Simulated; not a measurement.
**Structure search for ZrCl₅**

These are results of DFT PBE, scalar-relativistic, plane waves, PAW, not measurements. All cells share a 420 eV cutoff and Γ-centred k meshes spaced at most about 0.3 Å⁻¹ (about 0.25 or finer for metals, 2π included). Spin is collinear in cells that carry moments; the others ran without spin or lost their moments.

Formation energies are uncorrected and refer to the elements' standard structures at the same level (Cl₂ as a molecule).

These are static total energies at zero pressure. Larger cells and other orderings weren't all tried, so the list isn't exhaustive. The k mesh leaves some 4 meV/atom of noise in the energy of each metallic cell. No dispersion correction is applied, so the spacing and binding between layers, chains or molecules are poorly described (P-43m, P-6m2, P-62m, P6/mmm at 26.1 Å³/atom), and this can change margins and order among such cells. Kohn–Sham gaps at this level usually fall short of measured ones. In R-3m, F-43m an odd number of electrons in the primitive cell allows no gap without spin; a larger cell or a magnetic state could open one. A magnetic state wasn't ruled out in cells without spin, among them R-3m, F-43m. Another magnetic order may lie lower.

Invented guesses were relaxed alike, and ends that match in structure, energy and magnetic state were merged. ΔE counts from the first row. Coordination counts Cl atoms around Zr (those within 1.25 times the shortest such distance or 1.15 times the sum of covalent radii, 1.27 where that leaves under three; a plus sign parts nearer from farther groups; the shortest distance is added where it exceeds 1.18 times the sum of covalent radii). The ends were matched against large subsets of the Crystallography Open Database and the Materials Project, so a missing match doesn't prove that a structure is unreported.

```csv
#,reached from,type and space group,atoms,Å³/atom,coordination,ΔE (meV/atom),gap on mesh (eV),moments,in databases
1,random cell,P-43m (No. 215),6,53.0,Zr 4,0,0.00,"parallel, 0.9 μB",no match
2,random cell,P-6m2 (No. 187),6,49.5,Zr 3+2,3,0.14,"parallel, 0.8 μB",no match
3,Mg5Pd type (P-62m),P-62m (No. 189),6,31.4,Zr 6,198,0.00,none,no match
4,random cell,R-3m (No. 166),6,30.0,Zr 2+6,433,0.00,none,no match
5,random cell,P6/mmm (No. 191),6,22.0,Zr 6+2,949,0.00,"parallel, 0.7 μB",no match
6,PrNi5 type (P6/mmm),P6/mmm (No. 191),6,26.1,Zr 6,1091,0.00,"parallel, 1.1 μB",no match
7,ZrNi5 type (F-43m),F-43m (No. 216),6,20.6,Zr 16 from 3.3 Å,1328,0.00,none,no match
```

The first two are tied within the noise. The first: Space group P-43m (No. 215), cubic, a = 6.824 Å. Zr is surrounded by 4 Cl at 2.33 Å; Cl on a site of symmetry 3m has 1 Zr at 2.33 Å and 1 Cl at 3.58 Å; Cl on a site of symmetry -43m has 4 Cl at 3.58 Å (long against the sum of covalent radii). Its energy over the elements is −1.27 eV/atom. It lies below the elements, which doesn't yet make it stable against other compounds or structures. An observed structure of this formula, if there is one, may be missing.

```
CELL_PARAMETERS angstrom
6.82369 0.00000 0.00000
0.00000 6.82369 0.00000
0.00000 0.00000 6.82369
ATOMIC_POSITIONS crystal
Zr 0.00000 0.00000 0.00000
Cl 0.80279 0.80279 0.80279
Cl 0.19721 0.19721 0.80279
Cl 0.19721 0.80279 0.19721
Cl 0.80279 0.19721 0.19721
Cl 0.50000 0.50000 0.50000
```

The second: Space group P-6m2 (No. 187), hexagonal, a = 8.167 Å, c = 5.140 Å. Zr is surrounded by 3 Cl at 2.34 Å and 2 Cl at 2.57 Å; Cl on a site of symmetry mm2 is surrounded by 1 Zr at 2.34 Å and 4 Cl at 3.47–3.50 Å; around Cl on a site of symmetry -6m2 lie 2 Zr at 2.57 Å; around Cl on a second site of symmetry -6m2 lie 6 Cl at 3.50 Å (long against the sum of covalent radii). Counting Cl atoms around Zr, the first has Zr 4 and the second has Zr 3+2. Cells relaxed within their symmetry can be saddle points.

```
Zr Cl
1.0
     8.16695    0.00000    0.00000
    -4.08347    7.07278    0.00000
     0.00000    0.00000    5.13970
Zr Cl
1 5
Direct
  0.00000 0.00000 0.00000
  0.83476 0.16523 0.00000
  0.83476 0.66953 0.00000
  0.33047 0.16523 0.00000
  0.00000 0.00000 0.50000
  0.66667 0.33333 0.50000
```
